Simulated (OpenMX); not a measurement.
Crystal: CuO.

```
Cu O
1.0
     0.00000    2.32725    2.32725
     2.32725    0.00000    2.32725
     2.32725    2.32725    0.00000
Cu O
1 1
Cartesian
  0.0000 0.0000 0.0000
  1.1636 1.1636 1.1636
```

Measurements of this composition are mostly on another form, of space group No. 15.

Base run:

```yaml
Program: OpenMX 3.8.5
Functional: PBE
Potentials_or_basis: OpenMX 2013 PBE set, Cu6.0H-s3p2d2, O6.0-s2p2d1, grid cutoff 500 Ry
k_mesh: 7 × 7 × 7
Occupations: fermi-dirac, width 0.05 eV
Spin: no spin polarisation
```

Its results: band gap on the k mesh none (metal or under the smearing width); pressure -7.1 GPa.

**Question.** The run is repeated on the same cell with these changes: dispersion from none to D4. What comes out?

**Answer.** Band gap on the k mesh none (metal or under the smearing width); pressure -10.2 GPa.

Dispersion adds attraction, which lowers the pressure at fixed volume and, as a term added to the energy, leaves the levels alone.

Caveats: the basis of atomic orbitals isn't converged, which shifts pressures, moduli and gaps; an odd number of electrons without spin polarisation forces a metal; a magnetic or distorted state may lie lower; the run has no spin polarisation; semilocal functionals often make such compounds metallic where correlation or magnetic order opens a gap, which also shifts bond lengths; pairwise dispersion overbinds metals, which lowers pressure and volume (some runs).

Wall times with 2 atoms in the input: PBE single point, 44 s; PBE+D4 single point, 51 s. They ran on one thread of Arm Neoverse V2. Each time covers all that its run computed. The hosts were shared with other jobs, which can slow a run.
